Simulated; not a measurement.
# Cd3P2: from the start to rest

The start is Cd3P2, a borrowed structure type, volume estimated. Where does it settle when we relax cell and atoms, and what is it like there?

Method: DFT, r2SCAN, no spin polarisation, plane waves, PAW.

## 1. The structure

Symmetry: Pn-3m, No. 224, cubic system. The conventional cell has a = 6.397 Å, b = 6.397 Å, c = 6.397 Å, α = 90.00°, β = 90.00°, γ = 90.00°. Cd (site symmetry -42m) is surrounded by 4 P at 2.77 Å. Around P (site symmetry -3m) lie 6 Cd at 2.77 Å.

Its coordinates follow in the input file.

The first density is read from a saved solution for the starting cell.

## 2. Relaxing

Input file input.yaml:

```yaml
crystal:
  lattice:
    - [6.397257, 0.0, 0.0]
    - [0.0, 6.397257, 0.0]
    - [0.0, 0.0, 6.397257]
  atoms:
    - { symbol: Cd, position: [0.0, 0.5, 0.5] }
    - { symbol: Cd, position: [0.0, 0.5, 0.0] }
    - { symbol: Cd, position: [0.5, 0.0, 0.5] }
    - { symbol: Cd, position: [0.0, 0.0, 0.5] }
    - { symbol: Cd, position: [0.5, 0.0, 0.0] }
    - { symbol: Cd, position: [0.5, 0.5, 0.0] }
    - { symbol: P, position: [0.25, 0.25, 0.25] }
    - { symbol: P, position: [0.25, 0.75, 0.75] }
    - { symbol: P, position: [0.75, 0.75, 0.25] }
    - { symbol: P, position: [0.75, 0.25, 0.75] }
  symmetry: { tolerance: 0.0003 }
kpoints:
  mp_grid: { grid: [6, 6, 6], shift: [0, 0, 0] }
magnetization:
  spin_polarized: false
scf:
  occupations: { method: fermi_dirac }
  lower_state_search: "off"
hamiltonian:
  pseudopotentials: { kind: paw }
  xc: r2scan
basis:
  ecutwfc: 500
  fft_grid_basis: typed
relax:
  max_steps: 60
  cell: { p_target: 0.0 }
output:
  forces: true
  stress: true
  eigenvalues: true
  bader: true
  populations: true
  elf: true
  write_potential: true
  volumetric_format: npy
  dos:
    e_range: [-12, 8]
    de: 0.05
    projected: { site_lists: { Cd: [Cd], P: [P] } }
  write_density: true
checkpoint:
  read: saved_state
```

Launch:

```sh
dft run input.yaml --threads 2 --pin off --max-ram 2560MiB --backend cpu --events-out ev --progress --plain --runs-dir out
```

Standard output (excerpt; [...] marks lines left out):

```text
Warning: RAYON_NUM_THREADS=2 ignored (pool sized by the plan → 2); use --threads N
[...]
Pseudopotentials: kind: paw
Pseudopotential: Cd, paw, valence charge 20, recommended cutoff 500 eV (meta_gga), Cd.paw
Pseudopotential: P, paw, valence charge 5, recommended cutoff 500 eV (meta_gga), P.paw
Functional definition: r2SCAN
[...]
Crystal: 10 atoms, lattice volume = 261.807 Å³
Basis set: ecut = 500 eV, 6667 PW (Γ), exchange–correlation on 192×192×192 points (64 copies of the dense FFT grid, shifted against one another)
Bands: 84, of which v1, the nominal top of the filled ones, is band 70 counted from 1 (69 counted from 0)
Symmetry: 48 space group operations
Space group: Pn-3m (ITA 224), of the structure as read, at distance tolerance 1.9e-3 Å
k-points: 20 of 216
[...]
SCF iter   1: F=-52644.865938 eV  HF=-52644.865063 eV  |F-HF|=8.76e-4  |Δ(HF+E_count)|=         —  Δρ=5.75e-4  dr2=8.02e-4  dr2_τ=2.61e-4  ethr=7.99e-7  ⟨swp⟩=3.4  Hψ=11049  notcnv=0
[...]
relax step   1: F+E_penalty+E_count = -52644.86652768 eV  Δ(F+E_penalty+E_count) = +0.000e0 eV  max|allowed force component| = 1.076e-17 eV/Å  Δτ_max = 0.0000 Å  P = -4.721 GPa  Ω = 261.807 Å³  (6 SCF iters, dr2 threshold 1.00e-7 eV, accepted)
[...]
relax step   3: F+E_penalty+E_count = -52645.25467008 eV  Δ(F+E_penalty+E_count) = -1.327e-1 eV  max|allowed force component| = 4.580e-17 eV/Å  Δτ_max = 0.0000 Å  P = -0.601 GPa  Ω = 240.331 Å³  energy of the carried Pulay correction = +7.564e-3 eV  (7 SCF iters, dr2 threshold 1.00e-6 eV, accepted)
[...]
relax step   4: F+E_penalty+E_count = -52645.25992281 eV  Δ(F+E_penalty+E_count) = -5.253e-3 eV  max|allowed force component| = 2.637e-17 eV/Å  Δτ_max = 0.0000 Å  P = -0.059 GPa  Ω = 238.182 Å³  energy of the carried Pulay correction = +8.357e-3 eV  (7 SCF iters, dr2 threshold 9.03e-7 eV, accepted)
[...]
SCF iter   5: F=-52645.260048 eV  HF=-52645.260048 eV  |F-HF|=3.38e-9  |Δ(HF+E_count)|=   1.93e-8  Δρ=2.86e-6  dr2=2.48e-8  dr2_τ=3.71e-10  ethr=6.73e-11  ⟨swp⟩=2.0  Hψ=1832  notcnv=0
```

## 3. The output, continued

Output, continued:

```text
SCF iter   6: F=-52645.260048 eV  HF=-52645.260048 eV  |F-HF|=3.14e-9  |Δ(HF+E_count)|=   6.01e-9  Δρ=1.55e-6  dr2=8.08e-9  dr2_τ=5.95e-11  ethr=6.30e-12  ⟨swp⟩=9.4  Hψ=9396  notcnv=0
SCF 5 converged in 6 iterations: F = -52645.260048 eV  dr2 = 8.08e-9
relax step   5: F+E_penalty+E_count = -52645.26004807 eV  Δ(F+E_penalty+E_count) = -1.253e-4 eV  max|allowed force component| = 2.313e-17 eV/Å  Δτ_max = 0.0000 Å  P = -0.001 GPa  Ω = 237.958 Å³  energy of the carried Pulay correction = +8.440e-3 eV  (6 SCF iters, dr2 threshold 8.81e-9 eV, accepted)
Initial wavefunctions: pseudopotential atomic-orbital guess (no wavefunctions were taken with the density)
iter 1 solved again at ethr=8.50e-8 eV; its pass at ethr=3.10e-3 eV (dr2=1.19e-4 eV) is discarded
SCF iter   1: F=-52645.253567 eV  HF=-52645.253543 eV  |F-HF|=2.34e-5  |Δ(HF+E_count)|=         —  Δρ=1.55e-4  dr2=6.76e-6  dr2_τ=1.04e-4  ethr=8.50e-8  ⟨swp⟩=4.1  Hψ=11377  notcnv=0
preconditioner: auto → Kerker (q_TF=auto, 2.497 Å⁻¹)  [metal: Δε(μ)=0.322 eV  Ē_g=11.579 eV  σ=0.100 eV  W_gap=0.47  n_scr=80 (ndim 8)  ℏωp=23.1 eV  f_vac=0.107  D(μ)=0.56/eV (n_scr^D=0)]
SCF iter   2: F=-52645.253499 eV  HF=-52645.253495 eV  |F-HF|=4.33e-6  |Δ(HF+E_count)|=   4.88e-5  Δρ=8.17e-5  dr2=1.89e-6  dr2_τ=1.99e-6  ethr=4.83e-9  ⟨swp⟩=2.1  Hψ=2734  notcnv=0
SCF iter   3: F=-52645.253499 eV  HF=-52645.253499 eV  |F-HF|=3.44e-8  |Δ(HF+E_count)|=   4.56e-6  Δρ=5.06e-6  dr2=1.94e-8  dr2_τ=1.33e-8  ethr=1.35e-9  ⟨swp⟩=2.0  Hψ=2966  notcnv=0
SCF iter   4: F=-52645.253499 eV  HF=-52645.253499 eV  |F-HF|=1.99e-9  |Δ(HF+E_count)|=   3.89e-8  Δρ=1.30e-6  dr2=2.42e-9  dr2_τ=4.94e-10  ethr=1.38e-11  ⟨swp⟩=2.2  Hψ=3108  notcnv=0
SCF iter   5: F=-52645.253499 eV  HF=-52645.253499 eV  |F-HF|=4.37e-11  |Δ(HF+E_count)|=   2.44e-9  Δρ=2.59e-7  dr2=3.10e-10  dr2_τ=2.08e-11  ethr=1.73e-12  ⟨swp⟩=2.0  Hψ=2657  notcnv=0
SCF iter   6: F=-52645.253499 eV  HF=-52645.253499 eV  |F-HF|=0.00e0  |Δ(HF+E_count)|=  9.46e-11  Δρ=1.31e-7  dr2=7.05e-11  dr2_τ=3.40e-12  ethr=1.00e-12  ⟨swp⟩=10.1  Hψ=8901  notcnv=0
SCF 6 converged in 6 iterations: F = -52645.253499 eV  dr2 = 7.05e-11
relax step   6: F+E_penalty+E_count = -52645.25349919 eV  Δ(F+E_penalty+E_count) = +6.549e-3 eV  max|allowed force component| = 1.897e-17 eV/Å  Δτ_max = 0.0000 Å  P = -0.025 GPa  Ω = 237.958 Å³  stress off target by 2.48e-2 GPa  SCF on the basis re-selected at this cell (its energy is not comparable with the rows above)  (6 SCF iters)
basis re-selected at this cell: Δ(F+E_penalty+E_count) = +6.549e-3 eV, ΔP = -0.024 GPa vs the last step (what re-selecting the basis moved, of the pressure what is left beyond the Pulay correction that the steps carried, after the strain that the cell walked since its last selection, with what the two solves' SCF thresholds leave and, on support functions, any second-order correction that the steps lacked; it is no measure of the basis error at this ecutwfc). This SCF's stress stands 2.48e-2 GPa from its target on what of the cell is left free (relax.cell.stress_tol is 5.00e-2 GPa) and its largest allowed force component is 1.90e-17 eV/Å (relax.f_tol is 1.00e-2 eV/Å): within both
SCF converged after 6 iterations
Free energy (F): -52645.253499 eV
Harris-Foulkes:  -52645.253499 eV  (|F-HF|=0.00e0)
Internal energy: -52645.230789 eV  (E = F + TS)
E sigma→0 (E₀):  -52645.242144 eV
Entropy (-TS):   -0.022710 eV (-2.271 meV/atom)
Fermi energy:    9.389767 eV
--- Per-component energies (eV) ---
  E_band       = -3047.501567
  E_kinetic    = 3308.085542
  E_local      = -23370.275177  (includes V_loc(G=0)·N_el)
  E_nonlocal   = 337.940359
  E_hartree    = 10844.718825
  E_xc         = -1242.805278
  E_vxc        = -1734.506188  (∫ρ·V_xc dr)
  E_paw        = -26936.760162  (= ΣΔE_a)
  E_vpaw       = -3393.758244  (= ΣTr[D̂ρ^β])
  E_aug_tail   = 0.000037  (compensation charges beyond the density's cutoff)
  E_vtau       = 115.574390  (kinetic-family band-sum trace: ∫τ·v_τ [+ j·A + Jᵃ·Aᵃ] dr)
  E_ewald      = -15582.382941
  E_core_change = -3.751993  (= ΣΔE_core)
  E_smearing   = -0.022710  (= −TS)
  E_closure    = -0.000000  (closes the sum)
  Σ components = -52645.253499   (vs F -52645.253499, Δ=0.00e0)
--- Forces (eV/Å), atoms counted from 1 ---
  atom   1  Cd    -0.00000000     0.00000000    -0.00000000
  atom   2  Cd    -0.00000000    -0.00000000    -0.00000000
  atom   3  Cd     0.00000000     0.00000000     0.00000000
  atom   4  Cd    -0.00000000    -0.00000000     0.00000000
  atom   5  Cd     0.00000000    -0.00000000     0.00000000
  atom   6  Cd     0.00000000     0.00000000    -0.00000000
  atom   7  P      0.00000000     0.00000000     0.00000000
  atom   8  P     -0.00000000    -0.00000000     0.00000000
  atom   9  P     -0.00000000    -0.00000000     0.00000000
  atom  10  P      0.00000000    -0.00000000     0.00000000
  max |Σ_I F_I| component: 6.94e-18 eV/Å
--- Stress (GPa, compression-positive) ---
       -0.024750      -0.000000       0.000000
       -0.000000      -0.024750      -0.000000
        0.000000      -0.000000      -0.024750
  P = ⅓ Tr σ = -0.0248 GPa (-0.248 kbar)
--- Band table (eV; the first three rows and the last of 20) ---
  k-point 0: bands = ["-96.4809", "-96.4803", "-96.4803", "-96.4792", "-96.4792", "-96.4785", "-56.6685", "-56.6685", "-56.6685", "-56.6685", "-56.6685", "-56.6685", "-56.6463", "-56.6463", "-56.6463", "-56.6463", "-56.6463", "-56.6463", "-56.5800", "-56.5800", "-56.5800", "-56.5800", "-56.5800", "-56.5800", "-2.5088", "-2.0018", "-2.0018", "-2.0018", "-0.5638", "-0.5352", "-0.5352", "-0.4904", "-0.4904", "-0.4904", "-0.4223", "-0.4223", "-0.0176", "0.0312", "0.0312", "0.0312", "0.1772", "0.1772", "0.1772", "0.1912", "0.3143", "0.3143", "0.3143", "0.3387", "0.3387", "0.3387", "0.4624", "0.4624", "0.5526", "0.5526", "0.7490", "1.0957", "1.0957", "1.0957", "3.6817", "3.6817", "6.0724", "6.0724", "6.0724", "6.4318", "7.3296", "7.3296", "7.3296", "8.9653", "9.3409", "9.3409", "9.3409", "9.3876", "9.3876", "10.7075", "10.7075", "10.7075", "13.3727", "13.3727", "13.3727", "14.3050", "15.8176", "16.1363", "16.1363", "17.7421"]
  k-point 1: bands = ["-96.4808", "-96.4803", "-96.4802", "-96.4792", "-96.4791", "-96.4786", "-56.6685", "-56.6685", "-56.6685", "-56.6685", "-56.6671", "-56.6670", "-56.6478", "-56.6478", "-56.6463", "-56.6463", "-56.6463", "-56.6463", "-56.5800", "-56.5800", "-56.5800", "-56.5800", "-56.5800", "-56.5800", "-2.4625", "-2.0215", "-1.9959", "-1.9959", "-0.5494", "-0.5346", "-0.5225", "-0.4594", "-0.4594", "-0.4402", "-0.4268", "-0.3666", "-0.0160", "-0.0160", "0.0003", "0.0380", "0.1649", "0.1649", "0.1695", "0.1961", "0.2989", "0.2989", "0.3092", "0.3185", "0.3185", "0.3387", "0.4374", "0.4520", "0.5125", "0.5551", "0.7045", "0.8867", "1.1680", "1.1680", "3.7572", "3.9693", "5.6875", "6.0549", "6.0549", "6.5089", "6.9484", "7.2970", "7.2970", "8.3439", "9.1028", "9.1028", "9.7099", "9.9945", "10.0941", "10.8521", "11.1374", "11.1374", "12.9153", "13.6176", "13.6176", "14.5104", "15.6339", "15.7627", "16.3906", "16.6542"]
  k-point 2: bands = ["-96.4807", "-96.4804", "-96.4800", "-96.4794", "-96.4791", "-96.4787", "-56.6686", "-56.6686", "-56.6685", "-56.6685", "-56.6630", "-56.6630", "-56.6519", "-56.6519", "-56.6463", "-56.6463", "-56.6463", "-56.6463", "-56.5800", "-56.5800", "-56.5800", "-56.5800", "-56.5799", "-56.5799", "-2.3430", "-2.0861", "-1.9841", "-1.9841", "-0.5363", "-0.5332", "-0.4984", "-0.4418", "-0.3759", "-0.3759", "-0.2763", "-0.1918", "-0.1225", "-0.1225", "0.0529", "0.0563", "0.1260", "0.1260", "0.1517", "0.1897", "0.2676", "0.2794", "0.2794", "0.2875", "0.2875", "0.3287", "0.3400", "0.4264", "0.4301", "0.5022", "0.5631", "0.6241", "1.2998", "1.2998", "3.9915", "4.6215", "4.9978", "5.9674", "5.9674", "6.2022", "6.7432", "7.3931", "7.3931", "7.6786", "8.6178", "8.6178", "10.3360", "11.0392", "11.1350", "11.3236", "12.1678", "12.1678", "12.1951", "14.1704", "14.1704", "14.4154", "14.9531", "15.0143", "15.1376", "15.1376"]
  k-point 19: bands = ["-96.4797", "-96.4797", "-96.4797", "-96.4797", "-96.4797", "-96.4797", "-56.6575", "-56.6575", "-56.6575", "-56.6574", "-56.6574", "-56.6574", "-56.6574", "-56.6574", "-56.6574", "-56.6573", "-56.6573", "-56.6573", "-56.5803", "-56.5800", "-56.5800", "-56.5800", "-56.5799", "-56.5799", "-2.0589", "-2.0325", "-2.0325", "-2.0325", "-0.2538", "-0.2538", "-0.2538", "-0.2175", "-0.2175", "-0.0384", "-0.0384", "-0.0384", "0.0230", "0.0236", "0.0236", "0.0236", "0.0282", "0.0282", "0.0835", "0.0835", "0.0835", "0.1331", "0.1331", "0.1331", "0.1725", "0.1725", "0.1725", "0.1806", "0.1806", "0.1806", "0.8744", "0.8744", "0.8744", "1.4254", "3.1305", "3.1305", "3.1305", "5.7689", "7.9994", "7.9994", "8.0455", "8.0455", "8.0455", "8.9719", "8.9719", "8.9719", "9.1527", "9.1527", "9.1527", "12.9051", "12.9051", "12.9051", "13.3029", "13.3029", "13.7370", "15.1122", "15.1122", "15.1122", "15.5051", "15.5051"]
--- Relaxed structure (5 steps of the walk, 5 accepted, 1 SCFs on fresh bases) ---
  F+E_penalty+E_count = -52645.25349919 eV   max|allowed force component| = 1.897e-17 eV/Å   (the final SCF, on the basis selected at the relaxed cell)
  cell:  # Å, volume = 237.9581 Å³
    - [6.196790894877434, 3.932106969790605e-34, 3.342290924322015e-33]
    - [2.648153673532448e-34, 6.196790894877434, -2.5679065925163143e-34]
    - [2.7003142761929367e-33, -2.5679065925163143e-34, 6.196790894877434]
  atoms:
    - { symbol: Cd, position: [-2.685968041660639e-35, 0.5, 0.5] }
    - { symbol: Cd, position: [2.582504684505689e-35, 0.5, 8.808717838382822e-36] }
    - { symbol: Cd, position: [0.5, 3.7650078019014356e-35, 0.5] }
    - { symbol: Cd, position: [3.2458780186297814e-36, 5.4277225063006336e-36, 0.5] }
    - { symbol: Cd, position: [0.5, -3.973061514655361e-35, 2.8879090128540265e-35] }
    - { symbol: Cd, position: [0.5, 0.5, -3.735264842965535e-36] }
    - { symbol: P, position: [0.25, 0.25, 0.25] }
    - { symbol: P, position: [0.25, 0.7500000000000001, 0.7500000000000001] }
    - { symbol: P, position: [0.7500000000000001, 0.7500000000000001, 0.25] }
    - { symbol: P, position: [0.7500000000000001, 0.25, 0.7500000000000001] }
--- Löwdin populations: 10 sites ---
  site symbol       q [e]
     0     Cd     18.8120
     1     Cd     18.8120
     2     Cd     18.8120
     3     Cd     18.8120
     4     Cd     18.8120
     5     Cd     18.8120
     6      P      6.4767
     7      P      6.4767
     8      P      6.4767
     9      P      6.4767
  spilling = 0.008723 (of n_electrons = 140.000000)
--- Bader charges: 10 sites ---
  site symbol  charge [e]  shift [e]
     0     Cd      0.6431     0.0012
     1     Cd      0.6431     0.0012
     2     Cd      0.6431     0.0012
     3     Cd      0.6431     0.0012
     4     Cd      0.6431     0.0012
     5     Cd      0.6431     0.0012
     6      P     -0.9646     0.0018
     7      P     -0.9646     0.0018
     8      P     -0.9646     0.0018
     9      P     -0.9646     0.0018
  estimated error of the sums over rays = 1.9e-4 e
```

Run time: 4 min. Hardware: 2 threads of Arm Neoverse V1, shared host; peak memory 1.2 GiB.

Step by step:

| step | energy from step 1 (eV/cell) | largest force component (eV/Å) | pressure (GPa) | volume (Å³) |
| --- | --- | --- | --- | --- |
| 1 | 0.0000 | 0.0000 | -4.72 | 261.81 |
| 2 | -0.2554 | 0.0000 | 3.83 | 225.35 |
| 3 | -0.3881 | 0.0000 | -0.60 | 240.33 |
| 4 | -0.3934 | 0.0000 | -0.06 | 238.18 |
| 5 | -0.3935 | 0.0000 | 0.00 | 237.96 |
| 6 | -0.3870 | 0.0000 | -0.02 | 237.96 |

Step 1 is the start. Step 6 repeats the geometry before on a plane-wave basis chosen anew for that cell, so the energy can jump there without any move; the table keeps such jumps.

| input's cell | before | after | change |
| --- | --- | --- | --- |
| a (Å) | 6.397 | 6.197 | -3.1 % |
| b (Å) | 6.397 | 6.197 | -3.1 % |
| c (Å) | 6.397 | 6.197 | -3.1 % |
| volume (Å³/atom) | 26.18 | 23.80 | -9.1 % |

## 4. Density of states

Counts of states in windows (eV from the Fermi level; tetrahedra), total and projected:

```
from    to  total  Cd s  Cd d   P s   P p
-4.5  -4.0   1.30  0.32  0.08  0.10  0.76
-4.0  -3.5   1.46  0.28  0.08  0.11  0.92
-3.5  -3.0   2.55  0.38  0.11  0.09  1.81
-3.0  -2.5   2.48  0.34  0.12  0.13  1.77
-2.5  -2.0   2.64  0.19  0.11  0.05  2.13
-2.0  -1.5   3.58  0.11  0.16  0.05  3.04
-1.5  -1.0   1.34  0.09  0.05  0.04  1.10
-1.0  -0.5   3.15  0.13  0.10  0.03  2.75
-0.5   0.0   0.67  0.02  0.03  0.00  0.59
 0.0   0.5   0.15  0.09  0.00  0.02  0.04
 0.5   1.0   1.05  0.54  0.01  0.11  0.25
 1.0   1.5   2.38  1.08  0.02  0.21  0.55
 1.5   2.0   2.07  0.82  0.02  0.13  0.45
 2.0   2.5   1.37  0.44  0.01  0.06  0.26
 2.5   3.0   1.32  0.33  0.01  0.04  0.23
 3.0   3.5   3.05  0.72  0.02  0.04  0.50
```

## 5. Charges

By element, from the tables in the log (a charge is positive for electrons lost): Löwdin charges also hold the electrons that the projection spills.

```
element  atoms  Bader charge (e)  Bader volume (Å³)  Löwdin charge (e)
     Cd      6             +0.64               20.6              +1.19
      P      4             -0.96               28.6              -1.48
```

The Löwdin projection spills 0.9 % of the electrons and depends on the orbitals chosen; where it disagrees with Bader's partition, neither is an observable.

## 6. Maps of the fields

Maps in the plane spanned by b and c at height 0.500 along a (axes of the input's cell), one cell: b runs left to right (19 points from zero), c bottom to top (19 points), 90° apart. Near the nuclei they are pseudo-fields.

Valence density. Ten steps from '0' (0.01 e/Å³) to '9' (26.50 e/Å³), finer at the low end (step k begins (100^(k/10) - 1)/99 of the way up):
```
9852101368863101258
6531001245542100135
2210000112211000012
1100000000000000001
0000000000000000000
1110000000000000011
4321000000000000123
7641000000000000146
9852000000000000258
9852000000000000258
7641000000000000146
4321000000000000123
1110000000000000011
0000000000000000000
1100000000000000001
2210000112211000012
6531001245542100135
9852101368863101258
9962101479974101269
```

ELF. Ten even steps from '0' (0.01) to '9' (0.92):
```
8642111357753111246
5421121235532121124
2211232112211232112
1112343211112343211
1123454311113454321
1112344310013443211
3321233200002332123
6531111000000111135
9752110000000011257
9752110000000011257
6531111000000111135
3321233200002332123
1112344310013443211
1123454311113454321
1112343211112343211
2211232112211232112
5421121235532121124
8642111357753111246
9852111369963111258
```

Atoms within 0.2 Å of the plane, in fractions of b and c: Cd at (0.00, 0.50), Cd at (1.00, 0.00), Cd at (0.50, 1.00).

## 7. Summary of results

| quantity | value |
| --- | --- |
| moves | 4 |
| energy gained | 39.4 meV/atom |
| largest move | 0.00 Å |
| space group (0.01 Å), before / after | Pn-3m / Pn-3m |
| cell | a = 6.197 Å, b = 6.197 Å, c = 6.197 Å, α = 90.00°, β = 90.00°, γ = 90.00° |
| volume | 23.80 Å³/atom (-9.1 %) |
| pressure at the end | -0.02 GPa |
| formation energy (elements from separate runs) | 0.05 eV/atom |
| character | metal |
| density of states, mean within 0.25 eV of the Fermi level | 0.29 per eV per cell |
| Bader charges | Cd +0.64, P -0.96 e |

The volume shrank by 9.1 %, and the atoms end where they began within the cell; the energy fell by 39.4 meV per atom. With 48 symmetry operations imposed, the end may be a saddle point towards distortions that break them. Bands barely cross the Fermi level: a semimetal or poor metal at this level, where functional and spin-orbit coupling decide; within 0.25 eV of the Fermi level the density of states averages 0.29 per eV per cell, mostly P p (51 %) and Cd s (34 %). Set against separate runs on the elements (Cd hcp, P black phosphorus), it forms at 0.05 eV per atom, so at this geometry it is not bound against them. By Bader's partition Cd gives up most (+0.64 e) and P takes most (-0.96 e).
